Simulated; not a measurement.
## Notes on SnP

```
CELL_PARAMETERS angstrom
4.75895 0.00000 0.00000
0.00000 4.75895 0.00000
0.00000 0.00000 4.07285
ATOMIC_POSITIONS crystal
P 0.50000 0.50000 0.00000
Sn 0.00000 0.50000 0.50000
Sn 0.50000 0.00000 0.50000
P 0.00000 0.00000 0.00000
```

Method: PBE, spin-orbit coupling; PAW, plane waves to 420 eV, 7×7×8 Γ-centred mesh, fermi-dirac occupations (width 0.1 eV), atoms fixed.

The state carries no moments; the state need not be the lowest.

- Stress: The pressure is -4.2 GPa (compression positive), so with the atoms held at these fractions the cell would first shrink. The principal stresses -7.3, -2.7, -2.7 GPa differ, so its shape would change too.
- Electronic structure: It is a metal, with about 2.6 states/eV a cell as the mean within 0.25 eV of the Fermi level, mostly P p (64 %) and Sn p (21 %).
- Forces: The forces vanish by the symmetry of the sites.
- Formation energy: 0.43 eV an atom against the elements' usual phases (free molecules for gases, crystals otherwise, with no correction for O₂ or N₂), so at this geometry it isn't bound against them. Relaxing would lower it.

Origin: a known structure type with other elements, at an estimated volume, so it need not be a known compound.

The run behind this (4 atoms in its input) needed 58 s (wall time) on 2 threads (processor not recorded). The program was a development build.
